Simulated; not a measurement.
The calculation used an electronic-structure code, DFT PBE, scalar-relativistic, plane waves, PAW. Settings: cutoff 420 eV, Γ-centred meshes spaced at most about 0.3 Å⁻¹, and about 0.25 Å⁻¹ or finer for metals (2π included), Gaussian smearing. No spin polarisation in the final relaxations.

All energies are static (0 K, no zero-point motion).

Two forms of Ti2WC3 were relaxed alike.

1.

```yaml
crystal:
  lattice:
    - [3.06767, 0.00000, 0.00000]
    - [-1.53383, 2.65668, 0.00000]
    - [0.00000, 0.00000, 7.53740]
  atoms:
    - { symbol: Ti, position: [0.33333, 0.66667, 0.66599] }
    - { symbol: Ti, position: [0.66667, 0.33333, 0.33401] }
    - { symbol: W, position: [0.00000, 0.00000, 0.00000] }
    - { symbol: C, position: [0.66667, 0.33333, 0.83250] }
    - { symbol: C, position: [0.00000, 0.00000, 0.50000] }
    - { symbol: C, position: [0.33333, 0.66667, 0.16750] }
```

2.

```yaml
crystal:
  lattice:
    - [5.18108, 0.00000, 0.00000]
    - [-2.59054, 4.48695, 0.00000]
    - [0.00000, 0.00000, 2.77565]
  atoms:
    - { symbol: Ti, position: [0.66667, 0.33333, 0.00000] }
    - { symbol: Ti, position: [0.33333, 0.66667, 0.00000] }
    - { symbol: W, position: [0.00000, 0.00000, 0.00000] }
    - { symbol: C, position: [0.00000, 0.68036, 0.50000] }
    - { symbol: C, position: [0.68036, 0.00000, 0.50000] }
    - { symbol: C, position: [0.31964, 0.31964, 0.50000] }
```

Problem. Which is lower in energy, and by how much?

Solution. Cell 1 is lower, by 0.48 eV/atom. Cell 1 has Ti and W ordered on rock salt sites, space group P-3m1 (No. 164), 10.2 Å³/atom and no gap on its mesh; cell 2 has Ti and W ordered on tungsten carbide sites, space group P-62m (No. 189), 10.8 Å³/atom and no gap. Counting C atoms around Ti and W (those within 1.25 times the shortest such distance or 1.15 times the sum of covalent radii), cell 1 and cell 2 both have Ti 6, W 6. The denser one is the lower, and pressure would at first widen the difference. Both come from invented guesses.

Spin–orbit coupling, which can matter for W, is left out. A magnetic state wasn't ruled out in cells without spin, among them P-62m. With atoms moved at random, P-3m1 came back. Other cells relaxed within their symmetry can be saddle points.

Of two of the runs behind this (PBE cell relaxation; inputs of 6 atoms), the shorter needed 45 s of wall time and the longer 2 min, on one thread of Intel Xeon Platinum 8259CL (Skylake/Cascade Lake). Launch command: `dft run input.yaml --threads 1 --pin off --max-ram 2560MiB --backend cpu --events-out ev --progress --plain --runs-dir out`. The hosts were shared, and the program was a development build.
